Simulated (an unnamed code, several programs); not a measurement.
AlInAs₂ as one 4-atom ordering (R3m) on the zincblende lattice, relaxed with PBE in the unnamed code (plane waves, PAW): space group R3m (No. 160), trigonal; conventional cell a = 4.208 Å, c = 20.628 Å, 26.36 Å³ an atom. Around Al lie 4 As at 2.47–2.54 Å; around In lie 4 As at 2.62–2.67 Å; around As lie 3 Al at 2.54 Å and 1 In at 2.67 Å; around As lie 1 Al at 2.47 Å and 3 In at 2.62 Å. The cell was then scaled with its shape and fractional coordinates held, which makes it stiffer than a relaxed compression. Simulation only: spin-unpolarised, and no claim that this is the phase found in nature.

```csv
V (Å³/atom),E (meV/atom)
24.782,19.39
26.364,0.00
27.155,3.92
27.946,15.08
```

Question: Pass a cubic E = c₀ + c₁u + c₂u² + c₃u³, with u = V − 26.562 Å³, through these points.

Answer: c₀ = 0.23, c₁ = +2.471, c₂ = 6.611, c₃ = -0.4639 (meV and Å³).

Question: Where is the minimum, and what bulk modulus follows?

Answer: dE/du = 0 at u = -0.183, so V₀ = 26.38 Å³. B = V₀ d²E/dV² = 26.38 × (2c₂ + 6c₃u) = 26.38 × 13.732 = 362 meV/Å³, and 1 meV/Å³ is 0.16022 GPa: 58 GPa. A third-order Birch-Murnaghan fit to all five points gives 26.37 Å³ and 58 GPa.

Question: Predict the energy and the pressure at the withheld volume, 25.573 Å³.

Answer: With u = -0.989: E ≈ 4.70 meV and P = −dE/dV ≈ +1.92 GPa. The run gives 4.63 meV and, from its stress, +1.91 GPa.

Cost: 5 of the runs behind this (PBE single point; inputs of 4 atoms) took 3.4 to 4.2 s of wall time each (median 3.7 s), on 2 threads of Arm Neoverse V2. Launch command: `dft run input.yaml --threads 2 --pin off --max-ram 2764MiB --backend cpu --events-out ev --progress --plain --runs-dir out`. The hosts were shared, and the unnamed code was a development build.
